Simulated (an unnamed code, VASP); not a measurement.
B3As2: VASP beside the unnamed code

Contents of INCAR:

```
PREC     = Accurate       # precision mode
ENCUT    = 600            # plane-wave cutoff, eV
EDIFF    = 1E-6           # SCF threshold, eV
ISMEAR   = 0              # smearing method
SIGMA    = 0.1            # smearing width, eV
LREAL    = False          # projectors in reciprocal space
LASPH    = True           # aspherical terms in the spheres
NELM     = 100            # most SCF steps
ALGO     = Normal         # electronic algorithm
ISIF     = 3              # what is computed and relaxed
LWAVE    = False          # write WAVECAR
LCHARG   = False          # write CHGCAR
GGA      = PE             # functional
IBRION   = 2              # ionic algorithm
NSW      = 90             # ionic steps
EDIFFG   = -0.04          # ionic threshold
```

The input KPOINTS:

```
Automatic mesh
0
Gamma
  4 4 6
```

Contents of POSCAR:

```
B3As2
1.0
    3.2934355400     -3.5994098400      0.0000000000
    3.2934355400      3.5994098400      0.0000000000
    0.0000000000      0.0000000000      3.6490954800
B As
3 2
Direct
    0.8977120200      0.8977120200      0.0000000000
    0.1022879800      0.1022879800      0.0000000000
    0.5000000000      0.5000000000      0.5000000000
    0.0000000000      0.5000000000      0.0000000000
    0.5000000000      0.0000000000      0.0000000000
```

Input for the unnamed code:

```yaml
crystal:
  lattice:
    - [3.29343554, -3.59940984, 0.0]
    - [3.29343554, 3.59940984, 0.0]
    - [0.0, 0.0, 3.64909548]
  atoms:
    - { symbol: B, position: [0.89771202, 0.89771202, 0.0] }
    - { symbol: B, position: [0.10228798, 0.10228798, 0.0] }
    - { symbol: B, position: [0.5, 0.5, 0.5] }
    - { symbol: As, position: [0.0, 0.5, 0.0] }
    - { symbol: As, position: [0.5, 0.0, 0.0] }
basis:
  ecutwfc: 420
kpoints:
  mp_grid: { grid: [4, 4, 6] }
hamiltonian:
  xc: pbe
scf:
  occupations: { method: gaussian, width: 0.1 }
  lower_state_search: "off"
output:
  forces: true
  stress: true
  eigenvalues: true
relax:
  adjacent_minimum: "off"
  f_tol: 0.04
  max_steps: 70
  cell: { stress_tol: 0.4 }
```

Alike in both runs: task relaxation of cell and atoms; functional PBE; k mesh 4 × 4 × 6; occupations gaussian, width 0.1 eV; no spin polarisation.

|  | VASP | unnamed code |
| --- | --- | --- |
| version | VASP 6.6.1 | unnamed code |
| potentials or method | VASP PAW PBE potentials, release 64 (B, As) | scalar-relativistic, plane waves, PAW |
| plane-wave cutoff (eV) | 600 | 420 |
| valence electrons in the cell | 19 | 39 |

|  | VASP | unnamed code | unnamed code less VASP |
| --- | --- | --- | --- |
| gap on the k mesh at the Fermi level, each at its own relaxed structure (eV) | none | none | - |
| relaxed volume (Å³/atom) | 13.33 | 13.73 | +0.402 |
| relaxed cell length with the largest relative difference (Å) | 2.449 | 2.744 | +0.2951 |
| energy change over the relaxation (meV/atom) | -482 | -454 | +27.7 |

A gap of «none» marks a metal or a gap that the smearing closes. One of these differences is far larger than is usual between the two programs; its cause wasn't traced. The two sets of potentials don't hold the same shells in valence.

Caveats: the volume moved by over 15 % (VASP).

Run times:

- unnamed code: 93 s of wall time on 1 thread of an Intel Xeon at 2.5 GHz (Skylake/Cascade Lake), started by `dft run input.yaml --threads 1 --pin off --max-ram 2560MiB --backend cpu --events-out ev --progress --plain --runs-dir out`.

Each time is that of a single run on a host shared with other jobs, which can slow it. The unnamed code's time covers its whole relaxation, of 11 steps. The unnamed code was a development build.
